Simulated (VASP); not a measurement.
## HgSe (zincblende), r²SCAN single-point calculation: the unnamed code's output and VASP's

```yaml
crystal:
  lattice:
    - [0.00000, 3.09267, 3.09267]
    - [3.09267, 0.00000, 3.09267]
    - [3.09267, 3.09267, 0.00000]
  atoms:
    - { symbol: Hg, position: [0.00000, 0.00000, 0.00000] }
    - { symbol: Se, position: [0.25000, 0.25000, 0.25000] }
```

The unnamed code printed

```
SCF 1 converged in 6 iterations: F = -19306.458417 eV  dr2 = 2.57e-8
  greatest PAW one-centre occupation: 1.001 electrons in one spin orbital (limit 2), on the Hg atom at site 0 (counted from 0), in its partial waves of l = 0
NSCF: frozen V_eff on 6 k-points
SCF converged after 6 iterations
Free energy (F): -19306.458417 eV
Harris-Foulkes:  -19306.458417 eV  (|F-HF|=4.50e-9)
Internal energy: -19306.458264 eV  (E = F + TS)
E sigma→0 (E₀):  -19306.458340 eV
Entropy (-TS):   -0.000153 eV (-0.076 meV/atom)
Fermi energy:    7.764608 eV
--- Per-component energies (eV) ---
  E_band       = -929.538927
  E_kinetic    = 720.710879
  E_local      = -5901.764665  (includes V_loc(G=0)·N_el)
  E_nonlocal   = -519.913925
  E_hartree    = 2696.824307
  E_xc         = -305.237576
  E_vxc        = -393.961774  (∫ρ·V_xc dr)
  E_paw        = -11896.770198  (= ΣΔE_a)
  E_vpaw       = -253.508255  (= ΣTr[D̂ρ^β])
  E_aug_tail   = 0.000163  (compensation charges beyond the density's cutoff)
  E_vtau       = 25.259340  (kinetic-family band-sum trace: ∫τ·v_τ [+ j·A + Jᵃ·Aᵃ] dr)
  E_ewald      = -4098.393551
  E_core_change = -1.913698  (= ΣΔE_core)
  E_smearing   = -0.000153  (= −TS)
  E_closure    = 0.000000  (closes the sum)
  Σ components = -19306.458417   (vs F -19306.458417, Δ=0.00e0)
--- Forces (eV/Å), atoms counted from 1 ---
  atom   1  Hg     0.00000000    -0.00000000     0.00000000
  atom   2  Se    -0.00000000     0.00000000    -0.00000000
  max |Σ_I F_I| component: 5.55e-17 eV/Å
--- Stress (GPa, compression-positive) ---
       -0.042788      -0.000000       0.000000
       -0.000000      -0.042788       0.000000
        0.000000       0.000000      -0.042788
  P = ⅓ Tr σ = -0.0428 GPa (-0.428 kbar)
--- Band table (eV; the first three rows and the last of 29) ---
  k-point 0: bands = ["-108.8343", "-56.6934", "-56.6934", "-56.6934", "-40.3775", "-40.3775", "-40.3775", "-40.3736", "-40.3736", "-5.8231", "0.6143", "0.6143", "0.6143", "1.3124", "1.3124", "7.0637", "7.7506", "7.7506", "7.7506", "13.7622", "13.7622", "13.7622"]
  k-point 1: bands = ["-108.8343", "-56.6934", "-56.6934", "-56.6934", "-40.3776", "-40.3775", "-40.3775", "-40.3736", "-40.3736", "-5.7617", "0.6429", "0.6429", "0.6504", "1.3106", "1.3106", "6.0343", "7.6051", "7.6051", "8.5174", "13.3513", "13.9694", "13.9694"]
  k-point 2: bands = ["-108.8343", "-56.6935", "-56.6934", "-56.6934", "-40.3776", "-40.3775", "-40.3775", "-40.3736", "-40.3736", "-5.6093", "0.7070", "0.7070", "0.8075", "1.3158", "1.3158", "4.6184", "7.2771", "7.2771", "9.0664", "13.4638", "14.3361", "14.3361"]
  k-point 28: bands = ["-108.8343", "-56.6936", "-56.6936", "-56.6935", "-40.3777", "-40.3776", "-40.3775", "-40.3736", "-40.3735", "-5.2370", "0.9069", "0.9861", "1.2599", "1.2607", "1.8684", "2.6641", "5.2237", "5.4651", "11.5214", "13.2067", "14.3244", "15.6077"]
```

Each program uses its own PAW datasets. VASP's cell holds 18 valence electrons and the unnamed code's 36. The unnamed code's stress includes a Pulay correction; VASP's doesn't.

Task: What does VASP give for the same cell and level of theory?

Result: gap between bands v and c 0.00 eV; least direct gap 0.00 eV; pressure 0.2 GPa.

From OUTCAR

```
k-points           NKPTS =     29   k-points in BZ     NKDIM =     29   number of bands    NBANDS=     16

   NELECT =      18.0000    total number of electrons

   dimension x,y,z NGX =    36 NGY =   36 NGZ =   36
   dimension x,y,z NGXF=    72 NGYF=   72 NGZF=   72

  energy-cutoff  :      520.00
  volume of cell :       59.16
      direct lattice vectors                 reciprocal lattice vectors
     0.000000000  3.092665097  3.092665097    -0.161672856  0.161672856  0.161672856
     3.092665097  0.000000000  3.092665097     0.161672856 -0.161672856  0.161672856
     3.092665097  3.092665097  0.000000000     0.161672856  0.161672856 -0.161672856

 k-points in reciprocal lattice and weights: KPOINTS created by Atomic Simulation Env
   0.00000000  0.00000000  0.00000000       0.002
   0.12500000  0.00000000  0.00000000       0.016
   0.25000000  0.00000000  0.00000000       0.016
   0.37500000  0.00000000  0.00000000       0.016
   0.50000000  0.00000000  0.00000000       0.008
   0.12500000  0.12500000  0.00000000       0.012
   0.25000000  0.12500000  0.00000000       0.047
   0.37500000  0.12500000  0.00000000       0.047
   ...

 E-fermi :   0.9970

 k-point     1 :       0.0000    0.0000    0.0000
  band No.  band energies     occupation
      1     -12.6093      2.00000
      2      -6.1391      2.00000
      3      -6.1391      2.00000
      4      -6.1391      2.00000
      5      -5.4330      2.00000
      6      -5.4330      2.00000
      7       0.2796      2.00000
      8       0.9829      1.33694
      9       0.9829      1.33694
     10       0.9829      1.33693
     11       6.9797      0.00000
     12       6.9797      0.00000
     13       6.9797      0.00000
     14       9.7327      0.00000
     15      12.7821      0.00000
     16      12.7821      0.00000

 k-point     2 :       0.1250    0.0000    0.0000
  band No.  band energies     occupation
      1     -12.5482      2.00000
      2      -6.1102      2.00000
      3      -6.1102      2.00000
      4      -6.1037      2.00000
      5      -5.4347      2.00000
      6      -5.4347      2.00000
      7      -0.7454      2.00000
      8       0.8368      1.99934
      9       0.8368      1.99934
     10       1.7448      0.00000
     11       6.5776      0.00000
     12       7.1880      0.00000
     13       7.1880      0.00000
     14      10.7682      0.00000
     15      11.9141      0.00000
     16      11.9141      0.00000

 k-point     3 :       0.2500    0.0000    0.0000
  band No.  band energies     occupation
      1     -12.3965      2.00000
      2      -6.0457      2.00000
      3      -6.0457      2.00000
      4      -5.9481      2.00000
      5      -5.4296      2.00000
      6      -5.4296      2.00000
      7      -2.1600      2.00000
      8       0.5078      2.00000
      9       0.5078      2.00000
     10       2.2898      0.00000
     11       6.7033      0.00000
     12       7.5549      0.00000
     13       7.5549      0.00000
     14      10.9104      0.00000
     15      11.6175      0.00000
     16      11.6175      0.00000

 k-point     4 :       0.3750    0.0000    0.0000
  band No.  band energies     occupation
      1     -12.2390      2.00000
      2      -5.9921      2.00000
      3      -5.9921      2.00000
      4      -5.5729      2.00000
      5      -5.4069      2.00000
      6      -5.4069      2.00000
      7      -3.4966      2.00000
      8       0.2018      2.00000
      9       0.2018      2.00000
     10       2.3864      0.00000
     11       7.6466      0.00000
     12       7.6926      0.00000
     13       7.6926      0.00000
     14      10.5423      0.00000
     15      12.3587      0.00000
     16      12.3587      0.00000

 k-point     5 :       0.5000    0.0000    0.0000
  band No.  band energies     occupation
      1     -12.1721      2.00000
      2      -5.9740      2.00000
      3      -5.9740      2.00000
      4      -5.3910      2.00000
      5      -5.3910      2.00000
      6      -5.1381      2.00000
      7      -4.2909      2.00000
      8       0.0795      2.00000
      9       0.0795      2.00000
     10       2.3738      0.00000
     11       7.6898      0.00000
     12       7.6898      0.00000
     13       8.2438      0.00000
     14      10.5814      0.00000
     15      13.3313      0.00000
     16      13.3313      0.00000

 k-point     6 :       0.1250    0.1250    0.0000
  band No.  band energies     occupation
      1     -12.5277      2.00000
      2      -6.1283      2.00000
      3      -6.0822      2.00000
      4      -6.0822      2.00000
      5      -5.4534      2.00000
      6      -5.4183      2.00000
      7      -0.8246      2.00000
      8       0.6052      2.00000
      9       0.6052      2.00000
     10       2.1553      0.00000
     11       6.0769      0.00000
     12       7.4748      0.00000
     13       7.4748      0.00000
     14      10.6735      0.00000
     15      11.2618      0.00000
     16      12.8456      0.00000

 ...

  Total        0.0616896      0.0616896      0.0616896     -0.0000000      0.0000000     -0.0000000
  in kB        1.6706816      1.6706816      1.6706816     -0.0000000      0.0000000     -0.0000000
  external PRESSURE =       1.6706816 kB  Pullay stress =       0.0000000 kB

 POSITION                                       TOTAL-FORCE (eV/Angst)
 -----------------------------------------------------------------------------------
      0.00000      0.00000      0.00000         0.000000     -0.000000      0.000000
      1.54633      1.54633      1.54633        -0.000000      0.000000     -0.000000
 -----------------------------------------------------------------------------------
    total drift:                                0.000000      0.000000      0.000000

  FREE ENERGIE OF THE ION-ELECTRON SYSTEM (eV)
  ---------------------------------------------------
  free  energy   TOTEN  =       -64.1487655074 eV

  energy  without entropy=      -64.1486127849  energy(sigma->0) =      -64.14868915
```

A run of the r2SCAN single point behind this (2 atoms in its input) took 86 s (wall time) on one MPI rank of Intel Xeon Platinum 8488C. Command: `mpirun -np 1 vasp_std`. The host was shared, so the time is rough.
